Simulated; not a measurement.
# TaNbZn₂: stable or not

The structure comes from a generated guess, relaxed at this level; another structure or a mixture of phases may lie lower.

Theory: DFT PBE, scalar-relativistic, plane waves, PAW. Plane waves to 420 eV, a 12×12×12 mesh through Γ for the 4-atom cell and 0.10 eV Gaussian smearing; no spin polarisation.

```cif
data_structure
_symmetry_space_group_name_H-M 'P 1'
_symmetry_Int_Tables_number 1
_cell_length_a 4.0182
_cell_length_b 4.0182
_cell_length_c 3.9939
_cell_angle_alpha 90.000
_cell_angle_beta 90.000
_cell_angle_gamma 90.000
_cell_volume 64.48
loop_
_atom_site_label
_atom_site_type_symbol
_atom_site_fract_x
_atom_site_fract_y
_atom_site_fract_z
_atom_site_occupancy
Ta1 Ta 0.00000 0.00000 0.00000 1
Nb1 Nb 0.50000 0.50000 0.00000 1
Zn1 Zn 0.00000 0.50000 0.50000 1
Zn2 Zn 0.50000 0.00000 0.50000 1
```

Energies over the elements count from the elements' standard structures at the same level, with no fitted energy shifts.

Q: These tests were run: energy against the elements; random kick, then relaxation without symmetry; elastic tensor. What do they show?

A:

```
                                         test                   result
                  energy against the elements            −0.03 eV/atom
random kick, then relaxation without symmetry                  returns
                               elastic tensor  least eigenvalue 51 GPa
```

It fails none of these tests. Whether a mixture of other phases lies lower isn't tested here. Phonons away from Γ weren't computed.

For metals, differences of a few meV/atom aren't resolved. These runs have no spin–orbit coupling, which can matter for Ta. The kick test ran on a coarse mesh. The run for the elastic tensor used a 12×12×12 k mesh and Fermi–Dirac smearing of 0.15 eV.

Wall times with 4 atoms in the input, where recorded: PBE single point (2 runs), 2.2 to 7.8 s each; PBE cell relaxation (2 runs), 18 to 96 s each; PBE elastic-constant run, 5.1 min. They ran on one thread of Arm Neoverse V2. Launch command: `dft run input.yaml --threads 1 --pin off --max-ram 2560MiB --backend cpu --events-out ev --progress --plain --runs-dir out`. The times give a sense of scale, and aren't a controlled comparison. The hosts were shared with other jobs. The program was a development build.
